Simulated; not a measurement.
**Photoemission of C(111) with F on 50 % of the top atoms and H on the rest**

What would XPS and angle-resolved spectra of C(111) with F on 50 % of the top atoms and H on the rest look like?

Program: an electronic-structure code. Level of theory: DFT, PBE, plane-wave PAW, default files, scalar-relativistic. Results are calculated unless marked as measured.

### Step 1. Starting point

The cell holds 32 atoms: 2 F, 6 H and 24 C. Its edges and angles: a = 5.044 Å, b = 5.044 Å, c = 21.024 Å, α = 90.0°, β = 90.0°, γ = 60.0°. It derives from C. How the cell was made: terminated face; group: F; share of top atoms: 0.5; rest: H; oxygen in back bonds: 0; lower face: H. Regions: ad, 4 atoms (2 F and 2 H); L1, 4 atoms (4 C); L2, 4 atoms (4 C); L3, 4 atoms (4 C); mid, 4 atoms (4 C); rest, 12 atoms (8 C and 4 H). Vacuum lies along c.

### Step 2. Relaxing the atoms

Levels and vacuum steps follow bond lengths, so the atoms are relaxed first. 12 atoms are held to stand for the bulk. A dipole correction cancels the field between unlike faces.

input.yaml reads:

```yaml
crystal:
  lattice:
    - [5.044499777, 0.0, 0.0]
    - [2.5222498885, 4.3686649563, 0.0]
    - [0.0, 0.0, 21.0236689229]
  atoms:
    - { symbol: F, position: [0.0, 0.0, 0.667041941] }
    - { symbol: F, position: [0.5, 0.0, 0.667041941] }
    - { symbol: H, position: [0.0, 0.5, 0.654674927] }
    - { symbol: H, position: [0.5, 0.5, 0.654674927] }
    - { symbol: C, position: [0.0, 0.0, 0.606158182] }
    - { symbol: C, position: [0.5, 0.0, 0.606158182] }
    - { symbol: C, position: [0.0, 0.5, 0.606158182] }
    - { symbol: C, position: [0.5, 0.5, 0.606158182] }
    - { symbol: C, position: [0.833333333, 0.333333333, 0.581669016] }
    - { symbol: C, position: [0.333333333, 0.333333333, 0.581669016] }
    - { symbol: C, position: [0.833333333, 0.833333333, 0.581669016] }
    - { symbol: C, position: [0.333333333, 0.833333333, 0.581669016] }
    - { symbol: C, position: [0.833333333, 0.333333333, 0.50820152] }
    - { symbol: C, position: [0.333333333, 0.333333333, 0.50820152] }
    - { symbol: C, position: [0.833333333, 0.833333333, 0.50820152] }
    - { symbol: C, position: [0.333333333, 0.833333333, 0.50820152] }
    - { symbol: C, position: [0.166666667, 0.166666667, 0.483712355] }
    - { symbol: C, position: [0.666666667, 0.166666667, 0.483712355] }
    - { symbol: C, position: [0.166666667, 0.666666667, 0.483712355] }
    - { symbol: C, position: [0.666666667, 0.666666667, 0.483712355] }
    - { symbol: C, position: [0.166666667, 0.166666667, 0.410244859] }
    - { symbol: C, position: [0.666666667, 0.166666667, 0.410244859] }
    - { symbol: C, position: [0.166666667, 0.666666667, 0.410244859] }
    - { symbol: C, position: [0.666666667, 0.666666667, 0.410244859] }
    - { symbol: C, position: [0.0, 0.0, 0.385755694] }
    - { symbol: C, position: [0.5, 0.0, 0.385755694] }
    - { symbol: C, position: [0.0, 0.5, 0.385755694] }
    - { symbol: C, position: [0.5, 0.5, 0.385755694] }
    - { symbol: H, position: [0.0, 0.0, 0.332958059] }
    - { symbol: H, position: [0.5, 0.0, 0.332958059] }
    - { symbol: H, position: [0.0, 0.5, 0.332958059] }
    - { symbol: H, position: [0.5, 0.5, 0.332958059] }
kpoints:
  mp_grid: { grid: [6, 6, 1] }
scf:
  occupations: { method: fermi_dirac, width: 0.02 }
  n_extra_bands: 23
hamiltonian:
  xc: pbe
  pseudopotentials: { kind: paw }
output:
  forces: true
  write_potential: true
  volumetric_format: []
efield:
  axis: 3
  dipole_correction: true
relax:
  f_tol: 0.03
  max_steps: 70
  constraints: [{ sites: [20, 21, 22, 23, 24, 25, 26, 27, 28, 29, 30, 31] }]
```

Launch:

```console
$ dft run input.yaml --threads 4 --pin off --max-ram 11264MiB --backend cpu --events-out ev --progress --plain --runs-dir out
```

Numbers of over 12 decimals in the logs are rounded to 6 here.

The log of the run:

```text
scf.n_extra_bands = 23 over 58 filled bands (N_el = 116.0): the run solves 81 bands
Engine: dft, aarch64-unknown-linux-gnu
Pseudopotentials: kind: paw
Pseudopotential: F, paw, valence charge 7, recommended cutoff 420 eV (normal), F.paw
Pseudopotential: H, paw, valence charge 1, recommended cutoff 420 eV (normal), H.paw
Pseudopotential: C, paw, valence charge 4, recommended cutoff 420 eV (normal), C.paw
Functional definition: PBE
  parameter kappa = 0.804
  parameter beta = 0.066725
  exchange = pbe_x(kappa = kappa, mu = beta*pi^2/3)
  correlation = pbe_c(beta = beta)
Crystal: 32 atoms, lattice volume = 463.314 Å³
Basis set: ecut = 420 eV, 9137 PW (Γ), exchange–correlation on 72×72×288 points (8 copies of the dense FFT grid, shifted against one another)
Bands: 81, of which v1, the nominal top of the filled ones, is band 58 counted from 1 (57 counted from 0)
Symmetry: 4 space group operations
Space group: Pm (ITA 6), of the structure as read, at distance tolerance 7.7e-5 Å
k-points: 13 of 36 (time reversal used)
Non-local potential: F, projectors of the file, l = 0: 2, l = 1: 2, l = 2: 1
Non-local potential: H, projectors of the file, l = 0: 2, l = 1: 1
Non-local potential: C, projectors of the file, l = 0: 2, l = 1: 2, l = 2: 1
PAW form: soft (Blöchl's): semilocal exchange-correlation on the pseudo side does not see the compensation charge
PAW one-centre angular grid: F, 110 points (default); XC on 64 Gauss nodes
PAW one-centre angular grid: H, 110 points (default); XC on 64 Gauss nodes
PAW one-centre angular grid: C, 110 points (default); XC on 64 Gauss nodes
Initial density: superposition of atomic densities (neutral atoms: chi_scale 0, normalization atom), corrected by the library's trained network
Initial wavefunctions: pseudopotential atomic-orbital guess
Functional: x = pbe(κ = 0.804, μ = 0.219515), c = pbe(β = 0.066725)
SCF iter   1: F=—  HF=-7731.217322 eV  |F-HF|=—  |Δ(HF+E_count)|=         —  Δρ=3.62e-3  dr2=2.70e-1  ethr=1.77e-3  p=0.023 e·Å  D=8.87e-3 V/Å  ΔV_dip=-0.19 eV  dr2_dipole=1.54e-1  V_vac-E_F(+/−)=2.83/3.02 eV  ⟨swp⟩=16.2  Hψ=8879  notcnv=0  defer=57
efield: sawtooth ramp at fractional position 0.9500 (placed from the atoms, in the widest stretch of the axis that holds none; the zero of the levels goes with the place), width 0.1000; the density the first Hamiltonian is built on has a dipole p = 0.023 e·Å; the dipole correction subtracts the counter field D = 8.87e-3 V/Å, which shifts the + side's vacuum level by -0.19 eV against the − side's; the planar-averaged density in the ramp window peaks in size at 1.3e-4 e/Å³
preconditioner: auto → Resta (q_TF=auto, 2.166 Å⁻¹)  ε∞=2.3  [insulator: Δε(μ)=3.505 eV  Ē_g=16.089 eV  σ=0.020 eV  W_gap=1.00  n_scr=80 (ndim 8)  ℏωp=18.6 eV  f_vac=0.571  D(μ)=0.00/eV (n_scr^D=0)  ε∞_Penn≈2.3  vacuum switching on, ρ_ref=1.9e-2 e/Å³]
SCF iter   2: F=—  HF=-7731.150235 eV  |F-HF|=—  |Δ(HF+E_count)|=   6.71e-2  Δρ=2.75e-3  dr2=3.36e-2  ethr=2.33e-4  p=-0.194 e·Å  D=-7.57e-2 V/Å  ΔV_dip=1.59 eV  dr2_dipole=2.58e-3  V_vac-E_F(+/−)=3.95/2.36 eV  ⟨swp⟩=4.0  Hψ=1962  notcnv=0  defer=226
SCF iter   3: F=—  HF=-7731.147695 eV  |F-HF|=—  |Δ(HF+E_count)|=   2.54e-3  Δρ=1.36e-3  dr2=5.33e-3  ethr=2.89e-5  p=-0.180 e·Å  D=-7.04e-2 V/Å  ΔV_dip=1.48 eV  dr2_dipole=2.24e-4  V_vac-E_F(+/−)=3.84/2.36 eV  ⟨swp⟩=3.4  Hψ=1397  notcnv=0  defer=226
SCF iter   4: F=—  HF=-7731.149335 eV  |F-HF|=—  |Δ(HF+E_count)|=   1.64e-3  Δρ=2.84e-4  dr2=3.12e-4  ethr=4.59e-6  p=-0.206 e·Å  D=-8.03e-2 V/Å  ΔV_dip=1.69 eV  dr2_dipole=1.80e-5  V_vac-E_F(+/−)=3.89/2.20 eV  ⟨swp⟩=4.1  Hψ=1830  notcnv=0  defer=226
SCF iter   5: F=—  HF=-7731.149320 eV  |F-HF|=—  |Δ(HF+E_count)|=   1.51e-5  Δρ=1.09e-4  dr2=3.60e-5  ethr=2.69e-7  p=-0.209 e·Å  D=-8.16e-2 V/Å  ΔV_dip=1.72 eV  dr2_dipole=1.68e-6  V_vac-E_F(+/−)=3.90/2.18 eV  ⟨swp⟩=3.8  Hψ=1735  notcnv=0  defer=226
SCF iter   6: F=-7731.149325 eV  HF=-7731.149323 eV  |F-HF|=1.81e-6  |Δ(HF+E_count)|=   2.64e-6  Δρ=2.39e-5  dr2=1.76e-6  ethr=1.94e-8  p=-0.210 e·Å  D=-8.19e-2 V/Å  ΔV_dip=1.72 eV  dr2_dipole=1.01e-8  V_vac-E_F(+/−)=3.90/2.18 eV  ⟨swp⟩=12.8  Hψ=10506  notcnv=0
SCF 1 converged in 6 iterations: F = -7731.149325 eV  dr2 = 1.76e-6
  greatest PAW one-centre occupation: 0.934 electrons in one spin orbital (limit 2), on the F atom at site 1 (counted from 0), in its partial waves of l = 0
relax step   1: F+E_penalty+E_count = -7731.14932487 eV  Δ(F+E_penalty+E_count) = +0.000e0 eV  max|allowed force component| = 5.228e0 eV/Å  Δτ_max = 0.0000 Å  (6 SCF iters, dr2 threshold 2.25e-5 eV, accepted)
Initial density: handed on by an earlier stage of this run
Initial wavefunctions: those handed on with the density
iter 1 solved again at ethr=1.21e-4 eV; its pass at ethr=3.10e-3 eV (dr2=1.41e-1 eV) is discarded
SCF iter   1: F=—  HF=-7731.812195 eV  |F-HF|=—  |Δ(HF+E_count)|=         —  Δρ=9.71e-3  dr2=1.38e-1  ethr=1.21e-4  p=-0.210 e·Å  D=-8.19e-2 V/Å  ΔV_dip=1.72 eV  dr2_dipole=5.15e-3  V_vac-E_F(+/−)=3.90/2.18 eV  ⟨swp⟩=1.8  Hψ=3860  notcnv=0  defer=225
efield: sawtooth ramp at fractional position 0.9500 (handed on by an earlier solve), width 0.1000; the density the first Hamiltonian is built on has a dipole p = -0.210 e·Å; the dipole correction subtracts the counter field D = -8.19e-2 V/Å, which shifts the + side's vacuum level by +1.72 eV against the − side's; the planar-averaged density in the ramp window peaks in size at 4.6e-6 e/Å³
preconditioner: auto → Resta (q_TF=auto, 2.166 Å⁻¹)  ε∞=2.4  [insulator: Δε(μ)=2.790 eV  Ē_g=15.757 eV  σ=0.020 eV  W_gap=1.00  n_scr=80 (ndim 8)  ℏωp=18.6 eV  f_vac=0.571  D(μ)=0.00/eV (n_scr^D=0)  ε∞_Penn≈2.4  vacuum switching on, ρ_ref=1.8e-2 e/Å³]
SCF iter   2: F=—  HF=-7731.776942 eV  |F-HF|=—  |Δ(HF+E_count)|=   3.53e-2  Δρ=4.14e-3  dr2=1.90e-2  ethr=1.19e-4  p=-0.247 e·Å  D=-9.63e-2 V/Å  ΔV_dip=2.03 eV  dr2_dipole=4.09e-4  V_vac-E_F(+/−)=4.20/2.17 eV  ⟨swp⟩=3.7  Hψ=1705  notcnv=0  defer=225
SCF iter   3: F=—  HF=-7731.775047 eV  |F-HF|=—  |Δ(HF+E_count)|=   1.89e-3  Δρ=7.56e-4  dr2=8.92e-4  ethr=1.64e-5  p=-0.261 e·Å  D=-1.02e-1 V/Å  ΔV_dip=2.15 eV  dr2_dipole=2.73e-6  V_vac-E_F(+/−)=4.32/2.18 eV  ⟨swp⟩=3.0  Hψ=1925  notcnv=0  defer=225
SCF iter   4: F=—  HF=-7731.775071 eV  |F-HF|=—  |Δ(HF+E_count)|=   2.37e-5  Δρ=2.88e-4  dr2=1.37e-4  ethr=7.69e-7  p=-0.260 e·Å  D=-1.02e-1 V/Å  ΔV_dip=2.14 eV  dr2_dipole=9.09e-7  V_vac-E_F(+/−)=4.31/2.18 eV  ⟨swp⟩=2.1  Hψ=1657  notcnv=0  defer=225
[...]
SCF iter   2: F=—  HF=-7731.935272 eV  |F-HF|=—  |Δ(HF+E_count)|=   4.51e-5  Δρ=1.04e-4  dr2=1.76e-5  ethr=1.87e-7  p=-0.315 e·Å  D=-1.23e-1 V/Å  ΔV_dip=2.59 eV  dr2_dipole=2.60e-7  V_vac-E_F(+/−)=4.79/2.20 eV  ⟨swp⟩=2.0  Hψ=1688  notcnv=0  defer=236
SCF iter   3: F=—  HF=-7731.935374 eV  |F-HF|=—  |Δ(HF+E_count)|=   1.02e-4  Δρ=4.09e-5  dr2=3.28e-6  ethr=1.52e-8  p=-0.315 e·Å  D=-1.23e-1 V/Å  ΔV_dip=2.58 eV  dr2_dipole=1.11e-7  V_vac-E_F(+/−)=4.79/2.20 eV  ⟨swp⟩=2.0  Hψ=1571  notcnv=0  defer=236
SCF iter   4: F=—  HF=-7731.935374 eV  |F-HF|=—  |Δ(HF+E_count)|=   4.62e-7  Δρ=1.42e-5  dr2=4.24e-7  ethr=2.83e-9  p=-0.315 e·Å  D=-1.23e-1 V/Å  ΔV_dip=2.58 eV  dr2_dipole=4.15e-8  V_vac-E_F(+/−)=4.79/2.20 eV  ⟨swp⟩=2.0  Hψ=1571  notcnv=0  defer=236
SCF iter   5: F=-7731.935375 eV  HF=-7731.935375 eV  |F-HF|=4.37e-9  |Δ(HF+E_count)|=   8.45e-8  Δρ=2.56e-6  dr2=2.42e-8  ethr=8.62e-11  p=-0.315 e·Å  D=-1.23e-1 V/Å  ΔV_dip=2.58 eV  dr2_dipole=1.29e-11  V_vac-E_F(+/−)=4.79/2.20 eV  ⟨swp⟩=11.0  Hψ=7956  notcnv=0
SCF 6 converged in 5 iterations: F = -7731.935375 eV  dr2 = 2.42e-8
relax step   6: F+E_penalty+E_count = -7731.93537457 eV  Δ(F+E_penalty+E_count) = -1.939e-4 eV  max|allowed force component| = 1.637e-2 eV/Å  Δτ_max = 0.0024 Å  (5 SCF iters, accepted)
NSCF: frozen V_eff on 13 k-points
the band table was solved once a step of the walk had ended and its energy, with any forces and stress, was formed, with the checks that follow a solve (8077 applications of the Hamiltonian). They found nothing against the state; the energy, forces and stress were not computed again (output.eigenvalues in the input reference)
WARN: The output density's exchange-correlation potential varies sharply where the density is thin. Do not read a vacuum level from v_tot or v_xc, or from such a field of the output density. On a cell that repeats whose density bears no net charge and no dipole along the vacuum's axis use v_es (v_loc + v_h of the components); under efield.dipole_correction with no amplitude use v_es + v_field, which holds any externa [...]
SCF converged after 5 iterations
Free energy (F): -7731.935375 eV
Harris-Foulkes:  -7731.935375 eV  (|F-HF|=4.37e-9)
Internal energy: -7731.935375 eV  (E = F + TS)
E sigma→0 (E₀):  -7731.935375 eV
Fermi energy:    2.334586 eV
Dipole field:    D = -0.122850 V/Å  (p = -0.314550 e·Å, saw-weighted, corrected)
Work function:   Φ+ = 4.7873 eV   Φ− = 2.2046 eV
Levels:          The Fermi level and band energies are counted from a zero that moves with the ramp; work functions are not
--- Per-component energies (eV) ---
  E_band       = -897.889758
  E_kinetic    = 2702.226725
  E_local      = -83667.634967  (includes V_loc(G=0)·N_el)
  E_nonlocal   = 797.211985
  E_hartree    = 40641.199184
  E_xc         = -1379.280186
  E_vxc        = -1720.760321  (∫ρ·V_xc dr)
  E_paw        = -2785.316647  (= ΣΔE_a)
  E_vpaw       = -295.658974  (= ΣTr[D̂ρ^β])
  E_aug_tail   = -0.003769  (compensation charges beyond the density's cutoff)
  E_efield     = 0.019321  (sawtooth field / dipole correction)
  E_vefield    = 4.349043  (∫n·V_field dr)
  E_ewald      = 35959.642979
  E_smearing   = -0.000000  (= −TS)
  E_closure    = -0.000000  (closes the sum)
  Σ components = -7731.935375   (vs F -7731.935375, Δ=0.00e0)
--- Forces (eV/Å), atoms counted from 1 ---
  atom   1  F     -0.00000000    -0.00001379     0.00229252
  atom   2  F     -0.00000000    -0.00001379     0.00229252
  atom   3  H      0.00000000    -0.00016103     0.00371452
  atom   4  H      0.00000000    -0.00016103     0.00371452
  atom   5  C      0.00000000    -0.00038862     0.00722790
  atom   6  C      0.00000000    -0.00038862     0.00722790
  atom   7  C      0.00000000    -0.00028863    -0.01637337
  atom   8  C      0.00000000    -0.00028863    -0.01637337
  atom   9  C     -0.00000000    -0.00955900     0.00640729
  atom  10  C     -0.00000000    -0.00955900     0.00640729
  atom  11  C     -0.00000000     0.01025412    -0.00175762
  atom  12  C     -0.00000000     0.01025412    -0.00175762
  atom  13  C      0.00000000     0.00779264    -0.00646107
  atom  14  C      0.00000000     0.00779264    -0.00646107
  atom  15  C      0.00000000    -0.00772583    -0.00594975
  atom  16  C      0.00000000    -0.00772583    -0.00594975
  atom  17  C     -0.00000000    -0.00453970     0.01089781
  atom  18  C     -0.00000000    -0.00453970     0.01089781
  atom  19  C     -0.00000000     0.00450533    -0.00024318
  atom  20  C     -0.00000000     0.00450533    -0.00024318
  atom  21  C     -0.00000000    -0.00038105    -0.90406715
  atom  22  C     -0.00000000    -0.00038105    -0.90406715
  atom  23  C     -0.00000000     0.00010324    -0.87253305
  atom  24  C     -0.00000000     0.00010324    -0.87253305
  atom  25  C      0.00000000     0.00132516     0.77220266
  atom  26  C      0.00000000     0.00132516     0.77220266
  atom  27  C      0.00000000    -0.00110402     0.77727557
  atom  28  C      0.00000000    -0.00110402     0.77727557
  atom  29  H      0.00000000    -0.00103468     0.11342599
  atom  30  H      0.00000000    -0.00103468     0.11342599
  atom  31  H      0.00000000     0.00122070     0.11382778
  atom  32  H      0.00000000     0.00122070     0.11382778
  max |Σ_I F_I| component: 2.26e-4 eV/Å
--- Band table (eV; the first three rows and the last of 13) ---
  k-point 0: bands = [... 54 lower, -0.1375, -0.0401, 0.8721, 0.9248, 3.7430, 5.4345, 5.8134, 6.1960, ... 19 higher]
  k-point 1: bands = [... 54 lower, -0.6860, -0.3171, 0.1740, 0.6771, 3.9084, 5.6286, 5.8168, 6.5386, ... 19 higher]
  k-point 2: bands = [... 54 lower, -1.3172, -0.8759, -0.7585, 0.0658, 4.3925, 5.7290, 6.2006, 6.3299, ... 19 higher]
  k-point 12: bands = [... 54 lower, -1.5690, -1.2126, -1.0099, -0.5433, 4.8866, 5.7524, 6.5943, 6.6713, ... 19 higher]
--- Relaxed structure (6 steps of the walk, 5 accepted, 0 SCFs on fresh bases) ---
  F+E_penalty+E_count = -7731.93537457 eV   max|allowed force component| = 1.637e-2 eV/Å
  atoms:
    - { symbol: F, position: [-0.000104395, 0.000208791, 0.671924] }
    - { symbol: F, position: [0.499896, 0.000208791, 0.671924] }
    - { symbol: H, position: [0.00018664, 0.499627, 0.658243] }
    - { symbol: H, position: [0.500187, 0.499627, 0.658243] }
    - { symbol: C, position: [-0.000445266, 0.000890532, 0.605203] }
    - { symbol: C, position: [0.499555, 0.000890532, 0.605203] }
    - { symbol: C, position: [0.000274936, 0.499450, 0.606030] }
    - { symbol: C, position: [0.500275, 0.499450, 0.606030] }
    - { symbol: C, position: [0.832655, 0.334690, 0.582164] }
    - { symbol: C, position: [0.332655, 0.334690, 0.582164] }
    - { symbol: C, position: [0.833854, 0.832293, 0.582175] }
    - { symbol: C, position: [0.333854, 0.832293, 0.582175] }
    - { symbol: C, position: [0.833544, 0.332911, 0.508325] }
    - { symbol: C, position: [0.333544, 0.332911, 0.508325] }
    - { symbol: C, position: [0.833135, 0.833730, 0.508238] }
    - { symbol: C, position: [0.333135, 0.833730, 0.508238] }
    - { symbol: C, position: [0.166596, 0.166807, 0.483732] }
    - { symbol: C, position: [0.666596, 0.166807, 0.483732] }
    - { symbol: C, position: [0.166737, 0.666526, 0.483839] }
    - { symbol: C, position: [0.666737, 0.666526, 0.483839] }
    - { symbol: C, position: [0.1666666665, 0.166667, 0.410245] }
    - { symbol: C, position: [0.6666666665, 0.166667, 0.410245] }
    - { symbol: C, position: [0.166667, 0.666667, 0.410245] }
    - { symbol: C, position: [0.6666666665, 0.666667, 0.410245] }
    - { symbol: C, position: [0.0, 0.0, 0.385756] }
    - { symbol: C, position: [0.5, 0.0, 0.385756] }
    - { symbol: C, position: [-5.551115123125783e-17, 0.500000, 0.385756] }
    - { symbol: C, position: [0.500000, 0.500000, 0.385756] }
    - { symbol: H, position: [0.0, 0.0, 0.332958] }
    - { symbol: H, position: [0.5, 0.0, 0.332958] }
    - { symbol: H, position: [-5.551115123125783e-17, 0.500000, 0.332958] }
    - { symbol: H, position: [0.500000, 0.500000, 0.332958] }
```

It took 71 s on 4 threads of Arm Neoverse V1, shared host; peak memory 1.2 GiB; 4.6 min of CPU time.

The steps of the relaxation:

```
step  energy less that of the first step (eV)  largest force component (eV/Å)
   1                                   0.0000                          5.2278
   2                                  -0.6258                          2.4598
   3                                  -0.7738                          0.6284
   4                                  -0.7034                          1.3182
   5                                  -0.7859                          0.0802
   6                                  -0.7860                          0.0164
```

Relaxation step 4 was tried and not accepted.

The run keeps the 4 symmetry operations that it works with, so distortions that break them were not tested.

The atoms that moved most (Å):

```
atom     dx      dy      dz  length
  F1  0.000   0.001   0.103   0.103
  F2  0.000   0.001   0.103   0.103
  H3  0.000  -0.002   0.075   0.075
  H4  0.000  -0.002   0.075   0.075
  C5  0.000   0.004  -0.020   0.020
  C6  0.000   0.004  -0.020   0.020
 C10  0.000   0.006   0.010   0.012
  C9  0.000   0.006   0.010   0.012
```

This step gave:

| Quantity | Value |
| --- | --- |
| free energy | -7731.9354 eV |
| Fermi energy | 2.335 eV |
| symmetry operations | 4 |
| gap on the k-mesh | 2.818 eV |
| ionisation potential, upper face | 6.197 eV |
| upper vacuum level less the lowest empty level (Kohn–Sham affinity) | 3.379 eV |
| ionisation potential, lower face | 3.614 eV |

The relaxation ends 25 meV an atom lower, with a largest force component of 0.016 eV/Å on the free atoms.

[end of part 1 of 4]

[Logs are printed without paths, hosts, clocks, repeated set-up lines and the standing remarks that a program may print on its own settings, such as how far it seeks lower states.]

[Hosts, paths, dates, database ids (printed as entryN), source tags and the programs' standing remarks are cut or masked in the printed files.]

[Maps of the electrostatic potential energy from the program leave out the sawtooth potential of an applied field or a dipole correction, so their vacuum need not be flat; work functions include it.]
